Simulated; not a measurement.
# BiMo₃: a bulk modulus from differences

The structure comes from a generated guess, relaxed at this level; another structure or a mixture of phases may lie lower.

Theory: DFT PBE, scalar-relativistic, plane waves, PAW. Cutoff 420 eV, Γ-centred 6×6×6 mesh (8-atom cell), Gaussian smearing of 0.10 eV, no spin polarisation.

```yaml
crystal:
  lattice:
    - [5.19771, 0.00000, 0.00000]
    - [0.00000, 5.19771, 0.00000]
    - [0.00000, 0.00000, 5.19771]
  atoms:
    - { symbol: Bi, position: [0.00000, 0.00000, 0.00000] }
    - { symbol: Bi, position: [0.50000, 0.50000, 0.50000] }
    - { symbol: Mo, position: [0.25000, 0.00000, 0.50000] }
    - { symbol: Mo, position: [0.75000, 0.00000, 0.50000] }
    - { symbol: Mo, position: [0.00000, 0.50000, 0.25000] }
    - { symbol: Mo, position: [0.00000, 0.50000, 0.75000] }
    - { symbol: Mo, position: [0.50000, 0.75000, 0.00000] }
    - { symbol: Mo, position: [0.50000, 0.25000, 0.00000] }
```

The cell was set to several volumes, with shape and atoms relaxed at each where symmetry leaves them free. Pressure is positive in compression, and energies count from the lowest row. No row has a gap on its mesh.

```tsv
row	V (Å³/atom)	P (GPa)	ΔE (meV/atom)
1	15.446	33.73	195.1
2	15.973	22.99	102.5
3	16.500	?	?
4	17.026	6.32	9.9
5	17.553	0.00	0.0
6	18.079	-5.41	9.3
7	18.606	-9.91	35.1
8	19.308	-14.71	89.7
```

Task: Find B = −V·ΔP/ΔV from rows 4 and 6 and from rows 1 and 2, and from the two its slope B′ and its value B0 at zero pressure.

Result: Rows 4 and 6 give −(17.026 + 18.079)/2 × (-5.41 − (6.32))/(18.079 − 17.026) = 195.5 GPa at a mean pressure of 0.46 GPa. Rows 1 and 2 give −(15.446 + 15.973)/2 × (22.99 − (33.73))/(15.973 − 15.446) = 320.2 GPa at a mean pressure of 28.36 GPa. So B′ = (320.2 − 195.5)/(28.36 − (0.46)) = 4.47 and B0 = 195.5 − 4.47 × (0.46) = 193.4 GPa. A third-order Birch–Murnaghan fit to all the energies gives B0 = 194.9 GPa and B′ = 4.8.

Task: Estimate the pressure and energy of row 3.

Result: From row 5, V0 = 17.553 × (1 + (0.00)/193.4) = 17.553 Å³/atom. Murnaghan's form P = (B0/B′)·[(V0/V)^B′ − 1] gives (193.4/4.47) × [(17.553/16.500)^4.47 − 1] = 13.78 GPa; the computed pressure is 13.91 GPa, so the estimate is off by -0.13 GPa. The work of compression from row 4, with the mean of the two pressures, gives ΔE = 9.9 + (13.78 + 6.32)/2 × (17.026 − 16.500)/160.2 × 1000 = 42.9 meV/atom (1 eV/Å³ = 160.2 GPa); the computed value is 42.4 meV/atom.

These runs have no spin–orbit coupling, which can matter for Bi. All volumes keep the k mesh of the relaxed cell. A later test with randomly moved atoms came back to the same energy, though modes that don't fit the test's cell weren't probed.

Wall-clock times with 8 atoms in the input, where recorded: PBE single point (7 runs), 9.4 to 14 s each; PBE cell relaxation (2 runs), 17 to 86 s each. They ran on one thread of Intel Xeon at 2.7 GHz. Launch command: `dft run input.yaml --threads 1 --pin off --max-ram 2560MiB --backend cpu --events-out ev --progress --plain --runs-dir out`. The times give a sense of scale, and aren't a controlled comparison. The hosts were shared with other jobs. The program was a development build.
